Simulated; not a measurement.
Al3BAs4 as one 8-atom ordering (I-42m) on the zincblende lattice: a relaxation of cell and atoms (r2SCAN). It starts from the PBE minimum.

```yaml
crystal:
  lattice:
    - [-2.75843974, 2.75843974, 5.4692381341]
    - [2.75843974, -2.75843974, 5.4692381341]
    - [2.75843974, 2.75843974, -5.4692381341]
  atoms:
    - { symbol: B, position: [0.0, 0.0, 0.0] }
    - { symbol: As, position: [0.3353558255, 0.3353558255, 0.4410891382] }
    - { symbol: Al, position: [0.75, 0.25, 0.5] }
    - { symbol: As, position: [0.1057333127, 0.6646441745, 0.0] }
    - { symbol: Al, position: [0.5, 0.5, 0.0] }
    - { symbol: As, position: [0.8942666873, 0.8942666873, 0.5589108618] }
    - { symbol: Al, position: [0.25, 0.75, 0.5] }
    - { symbol: As, position: [0.6646441745, 0.1057333127, 0.0] }
kpoints:
  mp_grid: { grid: [6, 6, 6] }
hamiltonian:
  xc: r2scan
scf:
  occupations: { method: fermi_dirac, width: 0.02 }
relax:
  f_tol: 0.005
  cell: {}
output:
  write_density: true
  write_potential: true
  elf: true
  volumetric_format: npy
```

Some lines of the output have been replaced by numbered gaps.
```
Pseudopotential: B, paw, valence charge 3, recommended cutoff 500 eV (meta_gga)
Pseudopotential: As, paw, valence charge 15, recommended cutoff 500 eV (meta_gga)
Pseudopotential: Al, paw, valence charge 3, recommended cutoff 500 eV (meta_gga)
Functional definition: r2SCAN
Crystal: 8 atoms, lattice volume = 166.462 Å³
Basis set: ecut = 500 eV, 4219 PW (Γ)
Bands: 44, of which v1, the nominal top of the filled ones, is band 36 counted from 1 (35 counted from 0)
Symmetry: 8 space group operations
Space group: I-42m (ITA 121)
k-points: 30 of 216 (time reversal used)
relax step 1: F+E_penalty+E_count = -21239.22826368 eV  max|allowed force component| = 7.766e-2 eV/Å  Δτ_max = 0.0000 Å  P = -1.891 GPa  Ω = 166.462 Å³
--- Relaxed structure (3 steps of the walk, 3 accepted, 1 SCFs on fresh bases) ---
[1]
```

Task: Give the withheld lines. They hold the relaxed structure.

Result:
```
[1]
  F+E_penalty+E_count = -21239.25338785 eV   max|allowed force component| = 2.561e-3 eV/Å
  cell:  # Å, volume = 162.7247 Å³
    - [-2.736592, 2.736592, 5.432169]
    - [2.736592, -2.736592, 5.432169]
    - [2.736592, 2.736592, -5.432169]
  atoms:
    - { symbol: B, position: [0.000000, 0.000000, 0.000000] }
    - { symbol: As, position: [0.336846, 0.336846, 0.443380] }
    - { symbol: Al, position: [0.750000, 0.250000, 0.500000] }
    - { symbol: As, position: [0.106535, 0.663154, 0.000000] }
    - { symbol: Al, position: [0.500000, 0.500000, 0.000000] }
    - { symbol: As, position: [0.893465, 0.893465, 0.556620] }
    - { symbol: Al, position: [0.250000, 0.750000, 0.500000] }
    - { symbol: As, position: [0.663154, 0.106535, 0.000000] }
```
Only the leading digits can be foreseen; the rest is this run's record.

Command: `dft run input.yaml --threads 4 --pin off --max-ram 6451MiB --backend cpu --events-out ev --progress --plain --runs-dir out`.

Task: What wall time did it need on 4 threads of Arm Neoverse V2, on a shared host, and what peak of host memory did it reach?

Result: About 34 s, with a peak of 1.1 GiB.

The cell comes from a prototype generator: it can be a known phase or a hypothetical one. Spin polarisation is off.

The runs are scalar-relativistic, without spin-orbit coupling.
